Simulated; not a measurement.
# Calculated with an electronic-structure code: RbZn₄As₃, settings compared

The input file (plane waves):

```yaml
crystal:
  lattice:
    - [4.140676, 0.0, 0.0]
    - [0.0, 4.140676, 0.0]
    - [0.0, 0.0, 10.474307]
  atoms:
    - { symbol: Rb, position: [0.0, 0.0, 0.5] }
    - { symbol: Zn, position: [0.0, 0.5, 0.15487] }
    - { symbol: Zn, position: [0.5, 0.0, 0.15487] }
    - { symbol: Zn, position: [0.0, 0.5, 0.84513] }
    - { symbol: Zn, position: [0.5, 0.0, 0.84513] }
    - { symbol: As, position: [0.5, 0.5, 0.28373] }
    - { symbol: As, position: [0.5, 0.5, 0.71627] }
    - { symbol: As, position: [0.0, 0.0, 0.0] }
  symmetry: { tolerance: 0.0003 }
kpoints:
  mp_grid: { grid: [4, 4, 2], shift: [0, 0, 0] }
magnetization:
  spin_polarized: false
scf:
  occupations: { method: fermi_dirac }
hamiltonian:
  pseudopotentials: { kind: paw }
  xc: pbe
basis:
  ecutwfc: 420
output:
  forces: true
  stress: true
  eigenvalues: true
```

Run with:

```bash
dft run input.yaml --threads 1 --pin off --max-ram 2560MiB --backend cpu --events-out ev --progress --plain --runs-dir out
```

Origin of the cell: a known structure type with other elements, at an estimated volume, so it need not be a known compound.

The smearing width isn't typed, so it takes its default of 0.1 eV.

Output of this run (shortened):

```
SCF iter   1: F=—  HF=-31113.942304 eV  Δρ=1.47e-3  dr2=6.66e-3  defer=7
SCF iter   2: F=—  HF=-31113.942897 eV  Δρ=1.01e-3  dr2=9.47e-3  defer=7
SCF iter   3: F=—  HF=-31113.941271 eV  Δρ=4.72e-4  dr2=1.10e-3  defer=7
SCF iter   4: F=—  HF=-31113.941000 eV  Δρ=1.00e-4  dr2=1.43e-5  defer=2
SCF iter   5: F=—  HF=-31113.941028 eV  Δρ=5.02e-5  dr2=5.64e-6  defer=2
SCF iter   6: F=—  HF=-31113.941027 eV  Δρ=9.47e-6  dr2=1.48e-7  defer=2
SCF iter   7: F=-31113.941027 eV  HF=-31113.941027 eV  Δρ=3.59e-6  dr2=1.35e-8
SCF 1 converged in 7 iterations: F = -31113.941027 eV  dr2 = 1.35e-8
SCF converged after 7 iterations
Free energy (F): -31113.941027 eV
Harris-Foulkes:  -31113.941027 eV  (|F-HF|=1.29e-9)
Internal energy: -31113.907174 eV  (E = F + TS)
E sigma→0 (E₀):  -31113.924101 eV
Entropy (-TS):   -0.033852 eV (-4.232 meV/atom)
Fermi energy:    8.474227 eV
--- Per-component energies (eV) ---
  E_band       = -738.059092
  E_kinetic    = 1029.802812
  E_local      = -16839.433216  (includes V_loc(G=0)·N_el)
  E_nonlocal   = 613.777544
  E_hartree    = 7983.401333
  E_xc         = -919.371541
  E_vxc        = -585.695387  (∫ρ·V_xc dr)
  E_paw        = -15432.014684  (= ΣΔE_a)
  E_vpaw       = -923.298882  (= ΣTr[D̂ρ^β])
  E_aug_tail   = -0.001468  (compensation charges beyond the density's cutoff)
  E_ewald      = -7550.067954
  E_smearing   = -0.033852  (= −TS)
  Σ components = -31113.941027   (vs F -31113.941027, Δ=0.00e0)
--- Forces (eV/Å), atoms counted from 1 ---
  atom   1  Rb     0.000000     0.000000     0.000000
  atom   2  Zn     0.000000     0.000000    -0.140820
  atom   3  Zn     0.000000     0.000000    -0.140820
  atom   4  Zn     0.000000     0.000000     0.140820
  atom   5  Zn     0.000000     0.000000     0.140820
  atom   6  As     0.000000     0.000000     0.529089
  atom   7  As     0.000000     0.000000    -0.529089
  atom   8  As     0.000000     0.000000     0.000000
  max |Σ_I F_I| component: 1.11e-16 eV/Å
--- Stress (GPa, compression-positive) ---
        3.446739       0.000000       0.000000
        0.000000       3.446739       0.000000
        0.000000       0.000000       1.838372
  P = ⅓ Tr σ = 2.9106 GPa (29.106 kbar)
```

The same input was run again with these changes:

1. `accuracy` default → low; `basis.ecutwfc` 420 → "500 eV"
2. `scf.initial_density.chi_scale` default → 0.3; `magnetization` { spin_polarized: false } → { spin_polarized: true } (starts: ferro); `kpoints.mp_grid.shift` [0, 0, 0] → [0.5, 0.5, 0.5]; typed moments: Rb1 1, Zn2 1, Zn3 2, Zn4 2, Zn5 2, As6 2, As7 1, As8 2
3. `basis.ecutrho_ratio` default → 9; `magnetization` { spin_polarized: false } → { spin_polarized: true } (starts: flip); typed moments: none
4. `kpoints.mp_grid.grid` [4, 4, 2] → [5, 5, 2]

```json
{"run": "base", "end": "converged", "SCF iterations": "7", "P (GPa)": "2.91", "max force component (eV/Å)": "0.529", "moment (μB)": "–", "ΔE(σ→0) (meV/atom)": "0"}
{"run": "1", "end": "converged", "SCF iterations": "7", "P (GPa)": "2.90", "max force component (eV/Å)": "0.528", "moment (μB)": "–", "ΔE(σ→0) (meV/atom)": "-1.32"}
{"run": "2", "end": "converged", "SCF iterations": "20", "P (GPa)": "2.63", "max force component (eV/Å)": "0.645", "moment (μB)": "0.00", "ΔE(σ→0) (meV/atom)": "-56.57"}
{"run": "3", "end": "converged", "SCF iterations": "16", "P (GPa)": "2.91", "max force component (eV/Å)": "0.529", "moment (μB)": "0.00", "ΔE(σ→0) (meV/atom)": "0.00"}
{"run": "4", "end": "converged", "SCF iterations": "6", "P (GPa)": "2.82", "max force component (eV/Å)": "0.556", "moment (μB)": "–", "ΔE(σ→0) (meV/atom)": "-18.69"}
```

Energies are compared only where functional, datasets, charge and starting cell are the same.

Caveats of the base run: the k mesh is coarse if the cell is a metal.

Run 2: a starting moment was lost.
Run 3: spin is on but no moment was typed.

The base run took 3 s on 1 thread of AMD EPYC 9R45 96-Core Processor (Zen 5) (shared host), peak memory 0.58 GiB, from the program's own first density.
